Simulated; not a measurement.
Level of theory: DFT PBE, scalar-relativistic, plane waves, PAW. All cells share a 420 eV cutoff and Γ-centred k meshes spaced at most about 0.3 Å⁻¹ (about 0.25 or finer for metals, 2π included). Spin is collinear.

All energies are static (0 K, no zero-point motion).

Two relaxed structures of TiPb3O:

A. (parallel moments up to 0.9 μB)

```xyz
5
Lattice="3.0753 -4.5683 0.0000 3.0753 4.5683 0.0000 0.0000 0.0000 5.4619" Properties=species:S:1:pos:R:3 pbc="T T T"
Ti    0.0000    0.0000    2.7309
Pb    0.0000    0.0000    0.0000
Pb    1.5376    2.2842    2.7309
Pb    1.5376   -2.2842    2.7309
O     3.0753    0.0000    0.0000
```

B. (parallel moments up to 1.2 μB)

```xyz
5
Lattice="4.9338 0.0000 0.0000 0.0000 4.9338 0.0000 0.0000 0.0000 4.9338" Properties=species:S:1:pos:R:3 pbc="T T T"
Ti    0.0000    0.0000    0.0000
Pb    0.0000    2.4669    2.4669
Pb    2.4669    2.4669    0.0000
Pb    2.4669    0.0000    2.4669
O     2.4669    2.4669    2.4669
```

Problem. Which form is favoured at zero pressure, and by what margin per atom?

Solution. B is lower, by 0.57 eV/atom. A has space group Cmmm (No. 65), 30.7 Å³/atom and no gap on its mesh; B has the antiperovskite type, space group Pm-3m (No. 221), 24.0 Å³/atom and no gap. Counting Pb or Ti atoms around O (for each partner element, those within 1.25 times its shortest distance or 1.15 times the sum of covalent radii, where it is the nearest in units of that sum or under 1.3; the shortest distance is added where it is long for a bond), A has O 2 from 3.1 Å and B has O 6. The denser one is the lower, and pressure would at first widen the difference. Even the lower one lies +0.04 eV/atom against the reference forms of the elements (uncorrected), a margin that errors in the energy of the gaseous reference can exceed. Both come from invented guesses.

These runs have no spin–orbit coupling, which can matter for Pb. Another magnetic order may lie lower. Cells relaxed within their symmetry can be saddle points.
